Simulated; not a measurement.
# GeCl2: the cell at several levels of theory

How does the equilibrium cell of GeCl2 (2H monolayer) depend on the functional? It is relaxed with PBE, r2SCAN, PBEsol, LDA and HSE06. This is a trial cell built on a prototype, not taken from a measured structure, and it needn't be the compound's ground state.

The runs shown are made with an electronic-structure code. PAW datasets, plane waves, zero pressure. The structure was generated, not taken from experiment, and needn't be the ground state; spin polarisation is off.

### 1 The cell

The sheet's in-plane cell has a = 2.876 Å, b = 2.876 Å (γ = 120.0°), and its outermost atoms lie 2.81 Å apart along the normal. Near Ge stand 6 Cl at 2.17 Å; near Cl stand 3 Ge at 2.17 Å.

Structure file:

```
Ge Cl
1.0
     2.87611    0.00000    0.00000
    -1.43806    2.49079    0.00000
     0.00000    0.00000   18.00000
Ge Cl
1 2
Direct
  0.33333 0.66667 0.50000
  0.66667 0.33333 0.57800
  0.66667 0.33333 0.42200
```
Two periodic directions, a and b.

### 2 Relaxation with PBE

Contents of input.yaml:

```yaml
crystal:
  lattice:
    - [2.87611185, 0.0, 0.0]
    - [-1.438055925, 2.4907859262, 0.0]
    - [0.0, 0.0, 18.0]
  atoms:
    - { symbol: Ge, position: [0.3333333333, 0.6666666667, 0.5] }
    - { symbol: Cl, position: [0.6666666667, 0.3333333333, 0.5780047833] }
    - { symbol: Cl, position: [0.6666666667, 0.3333333333, 0.4219952167] }
  periodic: [true, true, false]
kpoints:
  mp_grid: { grid: [12, 12, 1] }
hamiltonian:
  xc: pbe
scf:
  occupations: { method: fermi_dirac, width: 0.02 }
relax:
  f_tol: 0.005
  cell: {}
```

Further steps of the session: Relaxing with r2SCAN; PBEsol: cell and atoms; Relaxing with LDA; Relaxing with HSE06.

Before running it: what results should come out? Wanted: for each run, a; area; SCF geometries.

As calculated:

| level | a (Å) | area (Å²/atom) | SCF geometries |
| --- | --- | --- | --- |
| PBE | 3.789 | 4.144 | 14 |
| r2SCAN | 3.741 | 4.041 | 4 |
| PBEsol | 3.704 | 3.961 | 5 |
| LDA | 3.642 | 3.829 | 6 |
| HSE06 | 3.773 | 4.108 | 6 |

In words: From the start to the first minimum the area moved by +73.5 %. LDA gives the smallest cell and PBE the largest; they differ by 8.2 % in area, a mean of 4.0 % in length. The meshes differ: PBE 12×12×1, r2SCAN 12×12×1, PBEsol 12×12×1, LDA 12×12×1, HSE06 6×6×1.

Wall-clock times with 3 atoms in the input: r2SCAN relaxation, 9.9 s; PBEsol relaxation, 22 s; LDA relaxation, 29 s; PBE relaxation, 50 s; HSE06 relaxation, 2 min. They ran on one NVIDIA H100 GPU, with 2 threads of AMD EPYC 7R13 (Zen 3). The times give a sense of scale, and aren't a controlled comparison. The hosts were shared, so the times are rough. The program was a development build.
